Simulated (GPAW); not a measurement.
Si:

```xyz
2
Lattice="4.1209 0.0000 0.0000 -2.0605 3.5688 0.0000 0.0000 0.0000 2.6548" Properties=species:S:1:pos:R:3 pbc="T T T"
Si    0.0000    2.3792    1.3274
Si    2.0605    1.1896    1.3274
```

The cell was built by a generator and needn't be a form met in nature.

| Item | Value |
| --- | --- |
| Program | GPAW 26.7.0 |
| Task | relaxation of cell and atoms |
| Functional | PBE |
| Dispersion | D4 |
| Potentials or basis | GPAW PAW data sets (gpaw-data 1.2.1) |
| Cutoff | 600 eV |
| Basis | pw |
| k mesh | 8 × 8 × 10 |
| Occupations | fermi-dirac, width 0.05 eV |
| Spin | no spin polarisation |

At the start: pressure -2.4 GPa; volume 19.52 Å³/atom.

Q: How do energy, volume and symmetry change on relaxing?

A: Over 11 steps the energy falls by 4.5 meV/atom and the volume is 18.93 Å³/atom (-3.1 %); space group P6/mmm (No. 191, to 0.05 Å).

Step by step:
| step | energy change (eV) | largest force (eV/Å) | pressure (GPa) | volume (Å³) |
| --- | --- | --- | --- | --- |
| 1 | 0.0000 | 0.0000 | -2.45 | 39.04 |
| 2 | -0.0025 | 0.0000 | -2.09 | 38.87 |
| 3 | -0.0061 | 0.0000 | -1.42 | 38.55 |
| 4 | -0.0087 | 0.0000 | -0.51 | 38.13 |
| 5 | -0.0087 | 0.0000 | 0.53 | 37.69 |
| 6 | -0.0087 | 0.0000 | 0.51 | 37.70 |
| 7 | -0.0088 | 0.0000 | 0.47 | 37.72 |
| 8 | -0.0089 | 0.0000 | 0.41 | 37.74 |
| 9 | -0.0089 | 0.0000 | 0.33 | 37.77 |
| 10 | -0.0090 | 0.0000 | 0.24 | 37.81 |
| 11 | -0.0090 | 0.0000 | 0.14 | 37.85 |

Final structure:
```xyz
2
Lattice="4.0835 0.0000 0.0000 -2.0418 3.5365 0.0000 0.0000 0.0000 2.6211" Properties=species:S:1:pos:R:3 pbc="T T T"
Si    0.0000    2.3576    1.3106
Si    2.0418    1.1788    1.3106
```

Caveat: the real-space grid changes only in steps as the cell moves; pairwise dispersion overbinds metals, which lowers pressure and volume.

Timing: the PBE+D4 cell relaxation behind this (2 atoms in its input) took 3.8 min on one thread of Arm Neoverse V1. The host was shared with other jobs, which can slow a run.
